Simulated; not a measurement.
## LiCmO₂ (NaFeO2-type structure)

Computed with an electronic-structure code (plane waves, PAW, 420 eV cutoff): PBE+U (U_eff = 4 eV on Cm 5f), scalar-relativistic, collinear spin, 8×8×4 k-mesh, Gaussian smearing of 0.05 eV; PAW files: the program's generated set soft_2.

```yaml
crystal:
  lattice:
    - [1.75693, 1.01436, 5.15070]
    - [-1.75616, -1.01392, 10.30104]
    - [-0.00068, -4.05450, 10.30104]
  atoms:
    - { symbol: Li, position: [0.50000, 0.50000, 0.00000] }
    - { symbol: Cm, position: [0.00000, 0.00000, 0.00000] }
    - { symbol: O, position: [0.25355, 0.25211, 0.00000] }
    - { symbol: O, position: [0.74645, 0.74789, 0.00000] }
    - { symbol: Li, position: [0.50000, 0.50000, 0.50000] }
    - { symbol: Cm, position: [0.00000, 0.00000, 0.50000] }
    - { symbol: O, position: [0.25355, 0.25211, 0.50000] }
    - { symbol: O, position: [0.74645, 0.74789, 0.50000] }
```

The cell came from substitution into a structure type; whether the compound takes it is for experiment to say.

Magnetic state: antiferromagnetic, site spin moments Cm 6.40, -6.40 μB.

Which orbitals make up the states within about 0.6 eV of each band edge?

Valence edge: O 2p 74 %, Cm 5f 22 %. Conduction edge: Cm 6d 48 %, Cm 7s 16 %, O 2p 11 %. Shares are among the projected shells; the gap is 3.11 eV.

Density of states (tetrahedra, averaged over 0.4 eV; states/eV per cell of 8 atoms; energy in eV from the Fermi level; projections on Löwdin-orthogonalised atomic orbitals, summed over sites):

```
    E  total  O 2p  Cm 5f up  Cm 5f down  Cm 6d up  Cm 6d down  Cm 7s
-5.65    0.0   0.0       0.0         0.0       0.0         0.0    0.0
-5.25    6.8   3.2       1.1         1.1       0.4         0.4    0.4
-4.85   14.0   4.6       4.0         4.0       0.4         0.4    0.2
-4.45   17.8   4.3       6.2         6.2       0.4         0.4    0.1
-4.05   14.6   7.0       2.7         2.7       0.8         0.8    0.1
-3.65    9.8   6.3       0.9         0.9       0.6         0.6    0.1
-3.25    5.7   3.9       0.5         0.5       0.2         0.2    0.0
-2.85    7.9   5.8       0.6         0.6       0.2         0.2    0.1
-2.45   10.6   8.1       0.8         0.8       0.2         0.2    0.0
-2.05    5.4   3.9       0.6         0.6       0.1         0.1    0.0
-1.65    2.3   1.7       0.2         0.2       0.0         0.0    0.0
-1.25    0.0   0.0       0.0         0.0       0.0         0.0    0.0
-0.85    0.0   0.0       0.0         0.0       0.0         0.0    0.0
-0.45    0.0   0.0       0.0         0.0       0.0         0.0    0.0
-0.05    0.0   0.0       0.0         0.0       0.0         0.0    0.0
 0.35    0.0   0.0       0.0         0.0       0.0         0.0    0.0
 0.75    0.0   0.0       0.0         0.0       0.0         0.0    0.0
 1.15    0.0   0.0       0.0         0.0       0.0         0.0    0.0
 1.55    0.0   0.0       0.0         0.0       0.0         0.0    0.0
 1.95    0.4   0.0       0.0         0.0       0.1         0.1    0.1
 2.35    4.4   0.6       0.3         0.3       1.3         1.3    0.2
 2.75    4.1   0.5       0.5         0.5       1.0         1.0    0.3
 3.15    4.5   0.3       1.1         1.1       0.8         0.8    0.2
 3.55   16.6   0.4       7.1         7.1       0.6         0.6    0.2
 3.95   13.8   0.8       5.3         5.3       0.8         0.8    0.2
```

Formal charges Li⁺, Cm³⁺, O²⁻ leave Cm³⁺ with an open 5f⁷ shell. A part-filled shell gives a gap only if something splits it: here on each such atom exchange fills one spin channel and leaves the other empty, so the half-filled shell acts almost as a closed one, and the gap is 3.11 eV.

The conduction edge mixes several shells, so no single label fits the gap.

Hund's first rule gives Cm³⁺ with 7 f electrons 7 unpaired spins, a spin moment of 7 μB; the run has 6.40 μB on Cm (atomic spheres) and 7.13 f electrons on orthogonalised orbitals. The moment is close to the ion's, so in this run the shell is localised and nearly fully polarised.

Scalar-relativistic only: spin–orbit splittings of the heavy atoms' levels are missing. The run wasn't fully tested for a lower electronic state. Site moments are of spin, integrated over atomic spheres.

The run behind this (8 atoms in its input, 2 SCF iterations) took 5.4 min of wall time on 2 threads of Arm Neoverse N1. Launch command: `dft run input.yaml --threads 2 --pin off --max-ram 3072MiB --backend cpu --events-out ev --progress --plain --runs-dir out`. The host was shared, and the program was a development build.
